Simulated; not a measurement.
GaF:

```
Ga F
1.0
     0.00000    2.57696    2.57696
     2.57696    0.00000    2.57696
     2.57696    2.57696    0.00000
Ga F
1 1
Direct
  0.25000 0.25000 0.25000
  0.00000 0.00000 0.00000
```

The cell was built by a generator and needn't be a form met in nature.

* Program: an electronic-structure code
* Task: relaxation of cell and atoms
* Functional: PBEsol
* Dispersion: D3(BJ)
* Potentials or basis: built-in PAW
* Cutoff: 420 eV (not typed: the program's choice for these potentials)
* k mesh: 9 × 9 × 9
* Occupations: fermi-dirac, width 0.05 eV
* Spin: no spin polarisation

At the start: volume 17.11 Å³/atom.

Question: How do energy, volume and symmetry change on relaxing?

Answer: It ends after 12 steps and the volume is 21.14 Å³/atom (+23.5 %); space group F-43m (No. 216, to 0.05 Å).

The path:
| step | energy change (eV) | largest force (eV/Å) | volume (Å³) |
| --- | --- | --- | --- |
| 1 | 0.0000 | 0.0000 | 34.23 |
| 2 | -0.1394 | 0.0000 | 37.82 |
| 3 | -0.2057 | 0.0000 | 41.90 |
| 4 | -0.2113 | 0.0000 | 40.73 |
| 5 | -0.2116 | 0.0000 | 41.19 |
| 6 | -0.2118 | 0.0000 | 41.12 |
| 7 | -0.2585 | 0.0000 | 41.12 |
| 8 | -0.2616 | 0.0000 | 41.79 |
| 9 | -0.2616 | 0.0000 | 41.91 |
| 10 | -0.2613 | 0.0000 | 42.21 |
| 11 | -0.2611 | 0.0000 | 42.27 |
| 12 | -0.2639 | 0.0000 | 42.27 |

Final structure:
```
Ga F
1.0
     0.00000    2.76486    2.76486
     2.76486    0.00000    2.76486
     2.76486    2.76486    0.00000
Ga F
1 1
Direct
  0.25000 0.25000 0.25000
  0.00000 0.00000 0.00000
```

Caveat: the volume moved by over 15 %; the plane-wave basis is chosen anew once the cell has moved, so the energies of steps on either side of that aren't comparable; the pressure holds a Pulay correction of +0.3 GPa for the finite cutoff; the PAW data sets come from PBE, with cores solved anew for the run's functional, which leaves a small shift of forces and pressure.

Cost: a run of the PBEsol+D3(BJ) cell relaxation behind this (2 atoms in its input) took 14 s of wall time on 2 threads of Arm Neoverse V2, with a peak memory of 0.32 GiB. Launch command: `dft run input.yaml --threads 2 --pin off --max-ram 5632MiB --backend cpu --events-out ev --progress --plain --runs-dir out`. The host was shared, and the program was a development build.
